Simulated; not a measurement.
## Which starts lead to the lowest SiGe6 cell?

Level of theory: DFT PBE, scalar-relativistic, plane waves, PAW. Each cell gets a short relaxation within its symmetry: 420 eV, a coarse mesh through Γ, smearing of 0.2 eV, at most 16 steps to 0.08 eV/Å and 0.8 GPa. No spin polarisation. Energies are free energies per atom, good to about 0.1 eV/atom between metallic cells, end volumes are rough, and groups of ends are read at 0.1 Å.

The candidates are structure types from databases with the species swapped, cells proposed by chemical analogy and random cells on Wyckoff sites, with guessed sizes.

| # | made from | sites | V start (Å³/atom) |
| --- | --- | --- | --- |
| 1 | SmC6 cell (P6/mmm) | Si 1a; Ge 6k | 15.1 |
| 2 | YB6 cell (Pm-3m) | Si 1a; Ge 6f | 18.6 |
| 3 | random sites (Immm) | Si 2c; Ge 8l, 4e | 19.9 |
| 4 | random sites (P6/mmm) | Si 1b; Ge 3g, 3f | 21.6 |
| 5 | random sites (P-62m) | Si 1b; Ge 3g, 1a, 2c | 19.7 |
| 6 | random sites (R-3m) | Si 3a; Ge 9e, 6c, 3b | 17.9 |
| 7 | random sites (F-43m) | Si 4d; Ge 4b, 16e, 4c | 19.2 |
| 8 | SmB6 cell (Pm-3m) | Si 1b; Ge 6e | 17.9 |
| 9 | random sites (P4mm) | Si 1b; Ge 4f, 2c | 22.3 |
| 10 | random sites (R-3m) | Si 3b; Ge 9e, 6c, 3a | 21.4 |
| 11 | random sites (P6/mmm) | Si 1a; Ge 3f, 3g | 20.1 |
| 12 | random sites (P6/mmm) | Si 1b; Ge 6j | 18.4 |
| 13 | random sites (P-3m1) | Si 1a; Ge 3e, 2d, 1b | 21.6 |
| 14 | MoCl6 cell (P-31m) | Si 1b; Ge 6k | 18.4 |
| 15 | random sites (P-4m2) | Si 1a; Ge 4k, 2g | 21.8 |
| 16 | TcF6 cell (I4/mmm) | Si 2a; Ge 8i, 4e | 24.9 |
| 17 | random sites (Fm-3m) | Si 4b; Ge 24d | 19.4 |
| 18 | Zn6Mo cell (Fm-3m) | Si 4a; Ge 24d | 19.6 |
| 19 | random sites (P-6m2) | Si 1a; Ge 1e, 2g, 3j | 20.1 |
| 20 | Ti6O cell (P-31m) | Si 1a; Ge 6k | 21.1 |
| 21 | proposed by analogy (R-3) | Si 6c; Ge 18f, 18f | 22.2 |
| 22 | random sites (P4/mmm) | Si 1a; Ge 1d, 4i, 1b | 22.4 |
| 23 | random sites (C222) | Si 2c; Ge 8l, 4i | 21.4 |
| 24 | proposed by analogy (I4_1/amd) | Si 4a; Ge 8e, 8e, 8e | 22.1 |
| 25 | SF6 cell (Im-3m) | Si 2a; Ge 12e | 19.1 |
| 26 | random sites (C2/m) | Si 2b; Ge 4h, 4i, 2d, 2c | 20.7 |

Question: Rank the ends, and say which starts fall together.

Answer: The lowest end has space group R-3 (No. 148) and 23.1 Å³/atom; only candidate 21 reaches it. The lowest start before relaxing, candidate 21, is that one. 1 other end lies within 0.1 eV/atom of it, so the top isn't resolved yet.

```
 #  E start (eV/atom)  E end (eV/atom)  end group  V end (Å³/atom)       finished  same end as
21               0.02             0.00        R-3             23.1            yes            -
24               0.02             0.00   I4_1/amd             23.3            yes            -
23               1.79             0.30       Cmmm             20.3            yes            -
20               0.56             0.31      P-31m             19.9            yes            -
14               1.52             0.36      P-31m             20.1            yes           20
17               0.36             0.36      Fm-3m             19.9            yes            -
18               0.36             0.36      Fm-3m             20.1            yes           17
12               4.76             0.38     P6/mmm             22.3            yes            -
 5               1.01             0.39      P-62m             19.7            yes            -
 6               0.95             0.39       R-3m             19.4            yes            -
 3               0.94             0.40       Immm             19.9            yes            -
 4               0.42             0.40     P6/mmm             20.3            yes            -
13               0.78             0.41     P6/mmm             19.5            yes            -
22               0.46             0.43     P4/mmm             20.7            yes            -
11               2.20             0.46     P6/mmm             21.1  stopped early            -
10               4.49             0.51       R-3m             20.8  stopped early            -
 9               8.31             0.52     P4/mmm             29.6  stopped early            -
15               1.52             0.56      P-4m2             22.5            yes            -
26               5.05             0.72       C2/m             27.7  stopped early            -
 1              13.14             0.72     P6/mmm             22.6  stopped early            -
25               4.58             0.94      Im-3m             26.6            yes            -
16               1.69             0.96      Im-3m             28.9            yes           25
19              13.13             1.01      P-6m2             39.0            yes            -
 7               2.59             1.03      F-43m             26.5            yes            -
 8               3.71             1.05      Pm-3m             37.5            yes            -
 2               3.66             1.05      Pm-3m             36.8            yes            8
```

Energies count from the lowest end; groups are read at 0.1 Å. Cells stopped early, at the step cap or the time limit, are upper bounds. Ends are matched loosely, so a merged end can be a slightly distorted copy, and ends listed apart can be strained forms of one structure.

The runs shown took about 31 CPU minutes on Arm Neoverse V2, a shared host. Some types were kept out of the candidates beforehand, so the set may lack a known form.
